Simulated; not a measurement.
Ba2ZrTiO6 on the sites of tetragonal BaTiO3 (relaxed group Pmm2), relaxed with r2SCAN. Around Ba lie 12 O at 2.82–3.01 Å; around Ti lie 6 O at 1.81–2.37 Å; around O lie 2 Ti at 2.06 Å and 4 Ba at 2.82–2.91 Å; around O lie 1 Ti at 1.95 Å and 1 Zr at 2.13 Å and 4 Ba at 2.86–3.00 Å; around O lie 2 Ti at 1.81–2.37 Å and 4 Ba at 2.85 Å; around Zr lie 6 O at 2.06–2.13 Å; around O lie 2 Zr at 2.06 Å and 4 Ba at 2.93–3.01 Å; around O lie 2 Zr at 2.07–2.11 Å and 4 Ba at 2.95 Å.

Space group Pmm2 (No. 25). a = 4.114 Å, b = 8.133 Å, c = 4.181 Å, α = 90.00°, β = 90.00°, γ = 90.00°
```csv
atom,site,symmetry,x,y,z
Ba,2h,m..,0.5000,0.2409,0.4166
Ti,1a,mm2,0.0000,0.0000,0.8914
O,1c,mm2,0.5000,0.0000,0.9313
O,2g,m..,0.0000,0.2383,0.9403
O,1a,mm2,0.0000,0.0000,0.4579
Zr,1b,mm2,0.0000,0.5000,0.9257
O,1d,mm2,0.5000,0.5000,0.9300
O,1b,mm2,0.0000,0.5000,0.4298
```

The questions ask for values computed with a PAW code on this geometry. Values at 0 K without nuclear motion; no magnetic order is allowed, and the phase may be a hypothetical one.

Given (6×4×6 mesh): r2SCAN gives an indirect gap of 2.83 eV, from U to Γ; the least direct gap is 3.20 eV at Γ.

Question: Estimate the gap with PBE on 6×4×6.

Answer: With PBE the valence top lies at U and the conduction bottom at Γ, 2.42 eV higher; the smallest vertical gap, at Γ, is 2.78 eV. The gap differs by -0.41 eV from r2SCAN's.

Question: Estimate the gap with HSE06 on 4×2×4.

Answer: HSE06 gives an indirect gap of 3.91 eV, from U to Γ; the least direct gap is 4.30 eV at Γ. The gap differs by +1.08 eV from r2SCAN's.

Question: What do these levels agree on?

Answer: r2SCAN covers 27 % of the step from PBE to HSE06. All these functionals give a gap of the same kind, indirect.

The meshes of the hybrids are coarse, so their gaps aren't converged to the digits shown.

Time and hardware: 7 timed runs behind this (inputs of 10 atoms) took 25 s to 2.7 min of wall time each (median 63 s), on 2 threads of AMD EPYC 7R13 (Zen 3), plus one NVIDIA H100 GPU for 3 of the runs. For example: PBE band structure, 29 s on 2 threads; r2SCAN single point, 37 s on 2 threads; HSE06 single point, 63 s on one NVIDIA H100 GPU, with 2 threads; r2SCAN relaxation, 2.6 min on 2 threads; PBE relaxation, 2.7 min on 2 threads. Each time covers all that its run computed. The hosts were shared, and the program was a development build.
